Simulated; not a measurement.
# Does a hole trap itself on N in LuN?

Computed with a plane-wave PAW code (scalar-relativistic, PAW set soft_2): PBE+U (N 6.5 eV), collinear spin, 420 eV cutoff, k-mesh 2×2×2 shifted by half a step.

The relaxed host crystal (Kohn–Sham gap 0.63 eV):

```
Lu N
1.0
     0.00000    2.38949    2.38949
     2.38949    0.00000    2.38949
     2.38949    2.38949    0.00000
Lu N
1 1
Direct
  0.50000 0.50000 0.50000
  0.00000 0.00000 0.00000
```

One electron is taken from a supercell of 32 atoms over a uniform background. One run starts the hole on one N atom with its shell distorted, the others start it spread over all N atoms.

**Question.** Does it trap?

**Answer.** 

| start | energy over the spread, relaxed state (eV) | moment on the N atom (μB) | largest moment elsewhere (μB) | mean distance to its nearest Lu (Å; 2.389 in the host) |
| --- | --- | --- | --- | --- |
| on one atom, shell distorted | -0.03 | 0.08 | 0.08 | 2.389 |
| spread, atoms relaxed | 0.00 | 0.08 | 0.08 | 2.389 |
| spread, atoms held | 0.00 | 0.08 | 0.08 | 2.389 |

The hole doesn't stay on the atom: the run that started there ends spread out. The spread state kept the symmetry of its start, and its atoms didn't move.

Caveats: bands were filled unevenly over the k points at some point of the run; the spread carrier fills a band of a small cell, which overstates trapping; the result hangs on the U chosen (N p shell); only this site and start were tried.

Timing: 7 of the runs behind this took 0.82 s to 2.8 min of wall time each (median 4.1 s), on 8 threads of Intel Xeon 6975P-C (Granite Rapids). Among them: PBE+U cell relaxation (2 atoms), 1.3 s; PBE phonon run, 3.6 s; PBE+U single point (2 runs, 32 atoms), 4.1 to 11 s each; PBE+U relaxation (2 runs, 32 atoms), 11 s to 2.8 min each. This isn't a like-for-like benchmark. The machines were shared with other jobs. The program was a development build.
